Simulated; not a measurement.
Cu Kα1 powder pattern (kinematic, no thermal factors).
2θ (°) (relative intensity): 24.34 (16, 1 1 1), 28.17 (100, 2 0 0), 40.27 (76, 2 2 0), 47.61 (8, 3 1 1), 49.87 (27, 2 2 2), 58.26 (13, 4 0 0), 64.07 (3, 3 3 1), 65.94 (35, 4 2 0), 73.19 (25, 4 2 2), 78.44 (3, 5 1 1), 87.00 (8, 4 4 0)

The pattern is computed from a structure relaxed with DFT PBE, scalar-relativistic, plane waves, PAW. No spin polarisation. Its elements are Ga, La.

**Question.** Give the structure.

**Answer.** LaGa.
Space group Fm-3m (No. 225). a = 6.330 Å, b = 6.330 Å, c = 6.330 Å, α = 90.00°, β = 90.00°, γ = 90.00°
```json
{"atom": "La", "site": "4a", "symmetry": "m-3m", "x": "0.0000", "y": "0.0000", "z": "0.0000"}
{"atom": "Ga", "site": "4b", "symmetry": "m-3m", "x": "0.5000", "y": "0.0000", "z": "0.0000"}
```

A pattern alone doesn't exclude other cells with like lines; this is the one computed.

The structure comes from a generated guess; another structure or a mixture of phases may lie lower.

Wall times with 2 atoms in the input, where recorded: PBE single point, 24 s; PBE cell relaxation, 28 s. They ran on one thread of Intel Xeon Platinum 8375C (Ice Lake). The times give a sense of scale, and aren't a controlled comparison. The hosts were shared, and the program was a development build.
